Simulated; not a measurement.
¹³⁵Ba NMR of the central transition in BaH2 with one atom moved

Cell: an entry of the Crystallography Open Database (COD), relaxed with PBE at fixed cell and then changed (atom 4 (Ba) moved by 0.05 Å).

```xyz
12
Lattice="6.7920 0.0000 0.0000 0.0000 4.1680 0.0000 0.0000 0.0000 7.8580" Properties=species:S:1:pos:R:3 pbc="T T T"
Ba    1.7699    1.0420    6.9793
Ba    1.6261    3.1260    3.0503
Ba    5.1659    1.0420    4.8077
Ba    5.0221    3.1260    0.9287
H     0.1898    1.0420    1.4238
H     3.2062    3.1260    5.3528
H     3.5858    1.0420    2.5052
H     6.6022    3.1260    6.4342
H     4.3873    1.0420    7.2936
H     5.8007    3.1260    3.3646
H     0.9913    1.0420    4.4934
H     2.4047    3.1260    0.5644
```

Atom numbers follow the list; atoms alike are taken as one site, whose name carries the number of the first.

The numbers come from a DFT calculation (PBE, plane waves and PAW, scalar-relativistic, 420 eV cutoff, Γ-centred 4×7×4 k-points, Fermi–Dirac smearing 0.02 eV).

¹³⁵Ba has I = 3/2 and Q = 153.0 mb (Pyykkö 2018); at 21.1 T its Larmor frequency is ν₀ = 89.8 MHz (from the bare nuclear moment; shielding lowers the observed one by a per cent or two). Only the quadrupole interaction is simulated: positions count from each site's isotropic chemical shift, and shift anisotropy, dipolar and J coupling are left out.

**Question.** What does the ¹³⁵Ba spectrum (static powder) show for each site?

**Answer.** 

```csv
site,first shell,C_Q (MHz),η,P_Q (MHz),δ_QIS (ppm),breadth (kHz)
Ba1,9 H at 2.60–3.01 Å,18.7,0.80,20.6,-1316,878
Ba2,9 H at 2.60–3.01 Å,20.1,0.79,22.1,-1507,1004
Ba3,9 H at 2.60–3.01 Å,18.8,0.80,20.6,-1320,880
Ba4,9 H at 2.56–2.98 Å,21.8,0.98,25.0,-1942,1309
```

δ_QIS = −(ν_Q²/30ν₀²)[I(I+1) − 3/4](1 + η²/3) × 10⁶ ppm with ν_Q = 3|C_Q|/[2I(2I−1)]; it falls as 1/B₀² in ppm, and the breadth as 1/B₀ in kHz.

Without spin–orbit coupling (the program notes it for Ba) the gradients can shift by some per cent, and by up to a factor of two, as the program warns. The atoms aren't relaxed after the move (largest force 0.3 eV/Å).

Run time: the run behind this (12 atoms in its input) took 72 s (wall time) on one thread of Arm Neoverse N1. Command: `dft run input.yaml --threads 1 --pin off --max-ram 2560MiB --backend cpu --events-out ev --progress --plain --runs-dir out`. The host was shared, and the program was a development build.
